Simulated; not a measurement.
Computed with DFT PBE, scalar-relativistic, plane waves, PAW. Settings: cutoff 420 eV, Γ-centred meshes spaced at most about 0.3 Å⁻¹, and about 0.25 Å⁻¹ or finer for metals (2π included), Gaussian smearing. No spin polarisation.

Energies over the elements count from the elements' standard structures at the same level, with no fitted energy shifts.

Temperature and zero-point effects are left out. The comparison covers the computed candidates alone. Kohn–Sham gaps at this level usually fall short of measured ones.

A search for Mg2Ge gave 5 distinct relaxed structures, 2 of them from databases. Coordination counts Ge atoms around Mg (those within 1.25 times the shortest such distance or 1.15 times the sum of covalent radii; a plus sign parts nearer from farther groups; the shortest distance is added where it is long for a bond; a slash parts the counts of unlike sites).

Problem. Which structure of Mg2Ge came out lowest?

Solution. The one with the anti-fluorite type, space group Fm-3m (No. 225), reached from: a cell as deposited in COD. It has a = 6.422 Å, 22.1 Å³/atom, a gap of 0.17 eV on the mesh. Mg has 4 Ge at 2.78 Å and 6 Mg at 3.21 Å; Ge has 8 Mg at 2.78 Å. Its energy over the elements is −0.278 eV/atom. It is a structure that the Crystallography Open Database (COD) lists.

Space group Fm-3m (No. 225). a = 6.422 Å, b = 6.422 Å, c = 6.422 Å, α = 90.00°, β = 90.00°, γ = 90.00°
| atom | site | symmetry | x | y | z |
| --- | --- | --- | --- | --- | --- |
| Mg | 8c | -43m | 0.2500 | 0.7500 | 0.7500 |
| Ge | 4a | m-3m | 0.0000 | 0.0000 | 0.0000 |

Problem. How much higher is the P4/nmm structure with 20.8 Å³/atom and coordination Mg 4/1+4 (reached from: Cu2Sb type (P4/nmm))?

Solution. 83 meV/atom. It has the Cu2Sb type. It has no gap on its mesh.

Problem. How much higher is the P6_3/mmc structure with 19.8 Å³/atom and coordination Mg 3+2/6 from 3.1 Å (reached from: a Materials Project cell)?

Solution. 154 meV/atom. It has the Ni2In type. It has no gap on its mesh.

Some candidate types were left out of the draw beforehand, so a known form may be missing.
